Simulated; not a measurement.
**Structures of BeBi2: which is lowest?**

Plane-wave DFT with scalar-relativistic PAW potentials, cutoff 420 eV, Γ-centred meshes chosen by cell and gap, Gaussian smearing with energies taken to zero width. Every cell was relaxed (cell and atoms) in a run of its own, within the symmetry of its start. Functional: PBE.

Relaxed structures (starts from databases or built by putting these elements on another compound's sites):
A. P6/mmm, 3 atoms in the computed cell, a = 5.451 Å, c = 3.211 Å; sites (symmetry × multiplicity) Be 6/mmm × 1, Bi -6m2 × 2; start: built
B. Fm-3m, 3 atoms in the computed cell, a = 6.818 Å; sites (symmetry × multiplicity) Be m-3m × 4, Bi -43m × 8; start: built
C. P-3m1, 3 atoms in the computed cell, a = 4.020 Å, c = 5.398 Å; sites (symmetry × multiplicity) Be -3m. × 1, Bi 3m. × 2; start: built

**Question.** Rank them by energy. Could pressure change the order?

**Answer.**
| structure | group | E − E(lowest) (meV/atom) | V (Å³/atom) | gap on mesh (eV) |
| --- | --- | --- | --- | --- |
| C | P-3m1 | 0.0 | 25.18 | 0.00 |
| B | Fm-3m | 94 | 26.41 | 0.00 |
| A | P6/mmm | 511 | 27.54 | 0.00 |

C is lowest, 94 meV/atom under B. The lowest is also the densest of these, so pressure wouldn't bring one of the others in at first order. Other structures may lie lower than all of these, and vibrations aren't counted.

Spin-orbit coupling is left out, which matters for the bands of heavy elements. For Tl, Pb and Bi spin-orbit coupling shifts energies too.

Timing: 3 timed runs behind this (PBE cell relaxation; inputs of 3 atoms) took 27 to 86 s of wall time each, on one thread of Arm Neoverse V2. Launch command: `dft run input.yaml --threads 1 --pin off --max-ram 2560MiB --backend cpu --events-out ev --progress --plain --runs-dir out`. The hosts were shared, and the program was a development build.
